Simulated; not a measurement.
# Sn (square sheet): a single-point run

The task is a single-point run on Sn (square sheet).

Method: DFT, PBE, all-electron LAPW, scalar-relativistic.

### 1 The system as given

The structure is tetragonal, space group P4/mmm (No. 123). Conventional cell: a = 2.971 Å, b = 2.971 Å, c = 16.000 Å, α = 90.00°, β = 90.00°, γ = 90.00°. Around Sn (site symmetry 4/mmm) lie 4 Sn at 2.97 Å.

Structure file:

```
CELL_PARAMETERS angstrom
2.97079 0.00000 0.00000
0.00000 2.97079 0.00000
0.00000 0.00000 16.00000
ATOMIC_POSITIONS crystal
Sn 0.00000 0.00000 0.50000
```

### 2 The run

File input.yaml:

```yaml
crystal:
  lattice:
    - [2.9707898472, 0.0, 0.0]
    - [0.0, 2.9707898472, 0.0]
    - [0.0, 0.0, 16.0]
  atoms:
    - { symbol: Sn, position: [0.0, 0.0, 0.5] }
kpoints:
  mp_grid: { grid: [10, 10, 1] }
  band_path:
    path:
      - [0.0, 0.0, 0.0]
      - [0.0, 0.5, 0.0]
      - [0.5, 0.5, 0.0]
      - [0.0, 0.0, 0.0]
      - [0.0, 0.0, 0.5]
      - [0.0, 0.5, 0.5]
      - [0.5, 0.5, 0.5]
      - [0.0, 0.0, 0.5]
      - [0.0, 0.5, 0.0]
    npoints: 14
scf:
  occupations: { method: fixed }
  max_iter: 50
hamiltonian:
  xc: pbe
  pseudopotentials: { kind: all_electron, lapw: { basis_error: 0.001 } }
output:
  forces: true
  stress: true
  eigenvalues: true
  populations: true
efield:
  axis: 3
  amplitude: 0
  dipole_correction: true
```

On the command line:

```
> dft run input.yaml --threads 1 --pin off --max-ram 3584MiB --backend cpu --events-out ev --progress --plain --runs-dir out
```

What happens when this is run?

This run ends as converged, with warnings (band overlap at count, metallic iterate, unresolved pair at count). Its log warns: «a fill by count may have filled part of one level: at k-index 20 the highest filled band, -2.184910 eV, and the lowest empty band, -2.184910 eV ...»

The suspect setting: scf.occupations.method is fixed; scf.occupations.width is missing. What could go wrong: fixed occupations where they can't hold. The run converged, but that does not make its result sound.

To check: set scf.occupations.method to fermi_dirac and scf.occupations.width to 0.02.

Two timed runs behind this needed 20 s of wall time each, on one thread of Intel Xeon Platinum 8259CL (Skylake/Cascade Lake). The hosts were shared with other jobs. The program was a development build.
